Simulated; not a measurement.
## Two states of GdAl$_{3}$Pd$_{2}$

```
Gd Pd Al
1.0
     5.35323    0.12617   -0.12616
    -2.56735    4.66453    0.06902
    -0.09812    0.00534    4.35476
Gd Pd Al
1 2 3
Direct
  0.02110 0.97300 0.01128
  0.28116 0.67329 0.00965
  0.62529 0.33092 0.02571
  0.51275 0.05185 0.48950
  0.54303 0.50907 0.50107
  0.00210 0.47656 0.50309
```

Single point with PBE. Cutoff 420 eV, PAW datasets, 4×4×4 (shifted by 0, 0.5, 0.5 steps) k mesh, fermi-dirac filling (width 0.0538 eV).

State A: no moments (no spin polarisation). State B: Gd1 up (collinear spin).

Task: Compare the two self-consistent states.

Result: State B is lower by 1258.2 meV an atom at zero smearing; in free energy at this smearing B lies -1242.8 meV an atom from A.

```csv
state,free energy (meV/atom),largest moment in a small sphere (μB),net moment (μB/cell),gap on mesh (eV),pressure (GPa),largest force (eV/Å)
A,1242.8,0.00,0.00,metal,4.3,3.59
B,0.0,6.87,7.03,metal,4.4,3.67
```

Origin: a strained cell with displaced atoms, so it need not be a known compound. Caveats: the k mesh is coarse if the cell is a metal; atoms or cell far from equilibrium; f shells without a U or exact exchange are poorly placed; open f shell without moments.

Time and hardware: of two timed runs behind this (inputs of 6 atoms), the shorter needed 2.3 min of wall time and the longer 2.5 min, on one thread (processor not recorded). The program was a development build.
